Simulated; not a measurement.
All numbers below come from an electronic-structure code, DFT PBE, scalar-relativistic, plane waves, PAW. All cells share a 420 eV cutoff and Γ-centred k meshes spaced about 0.3 Å⁻¹ or finer (0.25 for metals, 2π included). No spin polarisation.

All energies are static (0 K, no zero-point motion).

Two relaxed structures of Si5Mo2:

A.

```yaml
crystal:
  lattice:
    - [8.71997, 0.00000, 0.00000]
    - [0.00000, 8.71997, 0.00000]
    - [0.00000, 0.00000, 2.68619]
  atoms:
    - { symbol: Si, position: [0.00000, 0.50000, 0.00000] }
    - { symbol: Si, position: [0.79661, 0.05501, 0.00000] }
    - { symbol: Si, position: [0.44499, 0.70339, 0.00000] }
    - { symbol: Si, position: [0.20339, 0.94499, 0.00000] }
    - { symbol: Si, position: [0.55501, 0.29662, 0.00000] }
    - { symbol: Si, position: [0.50000, 0.00000, 0.00000] }
    - { symbol: Si, position: [0.05501, 0.20339, 0.00000] }
    - { symbol: Si, position: [0.29662, 0.44499, 0.00000] }
    - { symbol: Si, position: [0.70339, 0.55501, 0.00000] }
    - { symbol: Si, position: [0.94499, 0.79661, 0.00000] }
    - { symbol: Mo, position: [0.81576, 0.31576, 0.50000] }
    - { symbol: Mo, position: [0.18424, 0.68424, 0.50000] }
    - { symbol: Mo, position: [0.68424, 0.81576, 0.50000] }
    - { symbol: Mo, position: [0.31576, 0.18424, 0.50000] }
```

B.

```yaml
crystal:
  lattice:
    - [-3.13675, 3.13675, 2.67474]
    - [3.13675, -3.13675, 2.67474]
    - [3.13675, 3.13675, -2.67474]
  atoms:
    - { symbol: Si, position: [0.69992, 0.30008, 0.00000] }
    - { symbol: Si, position: [0.30008, 0.69992, 0.00000] }
    - { symbol: Si, position: [0.69992, 0.69992, 0.39985] }
    - { symbol: Si, position: [0.30008, 0.30008, 0.60015] }
    - { symbol: Si, position: [0.00000, 0.00000, 0.00000] }
    - { symbol: Mo, position: [0.25000, 0.75000, 0.50000] }
    - { symbol: Mo, position: [0.75000, 0.25000, 0.50000] }
```

Question: Which is lower in energy, and by how much?

Answer: A is lower, by 172 meV/atom. A has space group P4/mbm (No. 127), 14.6 Å³/atom and no gap on its mesh; B has space group I4/mmm (No. 139), 15.0 Å³/atom and no gap. Counting Si atoms around Mo (those within 1.25 times the shortest such distance or 1.15 times the sum of covalent radii, 1.27 where that leaves under three), A has Mo 10 and B has Mo 8. B holds Si–Si units of three or more atoms (shortest 2.51 Å); in A the shortest Si–Si distance is 2.60 Å, near bonding range too. Even the lower one lies +0.10 eV/atom against the reference forms of the elements (uncorrected), so neither is stable at this level. In A, Si on a site of symmetry mmm is surrounded by 6 Si at 2.63–2.69 Å and 4 Mo at 2.64 Å; Si on a site of symmetry m is surrounded by 5 Si at 2.60–2.69 Å, 4 Mo at 2.65–2.67 Å and 1 Si at 2.98 Å; around Mo lie 10 Si at 2.64–2.67 Å and 2 Mo at 2.69 Å. In B, Si on a site of symmetry m2m has 2 Si at 2.51 Å, 4 Mo at 2.63 Å, 1 Si at 2.66 Å and 2 Si at 2.82 Å; Si on a site of symmetry 4/mmm is surrounded by 4 Si at 2.66 Å, 8 Si at 3.21 Å and 8 Mo at 3.41 Å; Mo has 8 Si at 2.63 Å, 2 Mo at 2.67 Å and 4 Si at 3.41 Å. Both come from trial cells of a structure search, whose lowest cell (I4/mmm, 13.7 Å³/atom) lies 0.32 eV/atom below the lower of the two.

Trial moments fell under 0.15 μB along the way in P4/mbm and I4/mmm; another start might hold them. Cells relaxed within their symmetry can be saddle points. Some candidate types were left out of the draw beforehand, so a known form may be missing.

Wall times with 7 to 14 atoms in the input, where recorded: PBE single point (2 runs), 7.8 to 28 s each; PBE cell relaxation (3 runs), 49 s to 2.7 min each. They ran on one thread of Intel Xeon Platinum 8488C (Sapphire Rapids). Launch command: `dft run input.yaml --threads 1 --pin off --max-ram 2560MiB --backend cpu --events-out ev --progress --plain --runs-dir out`. Each time covers all that its run computed. The hosts were shared, and the program was a development build.
